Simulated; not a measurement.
Relaxing an invented Ca2Bi structure

Method: DFT PBE, scalar-relativistic, plane waves, PAW. Cutoff 420 eV, Gaussian smearing, Γ-centred meshes. Cell and atoms relax first on a coarse mesh, the cell is then made exact in the group found at 0.06 to 0.08 Å, and last on a converged mesh; the steps can't lower the symmetry of their start. No spin polarisation.

The guess for Ca2Bi was made by a generator: species swapped into a database cell of Ag2S (P2_1/m, No. 11), with Ca on the Ag sites and Bi on the S sites. Its size is a rough estimate.

Space group P2_1/m (No. 11). a = 4.614 Å, b = 8.085 Å, c = 4.632 Å, α = 90.00°, β = 115.90°, γ = 90.00°
```json
{"atom": "Ca", "site": "2e", "symmetry": "m", "x": "0.5621", "y": "0.2500", "z": "0.9432"}
{"atom": "Ca", "site": "2c", "symmetry": "-1", "x": "0.0000", "y": "0.5000", "z": "0.5000"}
{"atom": "Bi", "site": "2e", "symmetry": "m", "x": "0.2046", "y": "0.2500", "z": "0.3048"}
```

Formation energies are uncorrected and refer to the elements' standard structures at the same level.

Problem. Describe the relaxed structure.

Solution. The symmetry goes from P2_1/m (No. 11) to Cmcm (No. 63). The volume per atom grows by 25.3 %, from 25.9 to 32.5 Å³. The shortest distance goes from 2.56 Å (Ca–Bi) to 3.25 Å (Ca–Bi). The end is written in a standard setting, so origin, axes and order of atoms can differ from the start's. Conventional cell: a = 5.733 Å, b = 9.663 Å, c = 7.033 Å. Around Ca on a site of symmetry m2m lie 3 Bi at 3.25–3.28 Å, 2 Bi at 3.52 Å and 6 Ca at 3.68–3.72 Å; Ca on a site of symmetry 2/m has 8 Ca at 3.52–3.72 Å and 6 Bi at 3.63–3.75 Å; Bi has 3 Ca at 3.25–3.28 Å and 8 Ca at 3.52–3.75 Å.

```
CELL_PARAMETERS angstrom
2.86660 -4.83130 0.00000
2.86660 4.83130 0.00000
0.00000 0.00000 7.03314
ATOMIC_POSITIONS crystal
Ca 0.16495 0.83505 0.25000
Ca 0.83505 0.16495 0.75000
Ca 0.50000 0.50000 0.50000
Ca 0.50000 0.50000 0.00000
Bi 0.82888 0.17112 0.25000
Bi 0.17112 0.82888 0.75000
```

Problem. Give its energy and gap.

Solution.

- Energy over the elements: −0.63 eV/atom
- Gap on the 6×6×6 mesh of the 6-atom cell: 0 eV (a metal)

The last run used Gaussian smearing of 0.10 eV. These runs have no spin–orbit coupling, which can matter for Bi. Symmetry constrained the relaxation, so the result can be a saddle point. Another cell of the same search, in I4/mmm, lies 147 meV/atom lower, so this cell isn't the stable form at this level.

Time and hardware: 3 of the runs behind this (PBE cell relaxation; inputs of 6 atoms) took 93 s to 2.1 min of wall time each, on one thread of Intel Xeon Platinum 8175M (Skylake/Cascade Lake). Launch command: `dft run input.yaml --threads 1 --pin off --max-ram 2560MiB --backend cpu --events-out ev --progress --plain --runs-dir out`. The hosts were shared, and the program was a development build.
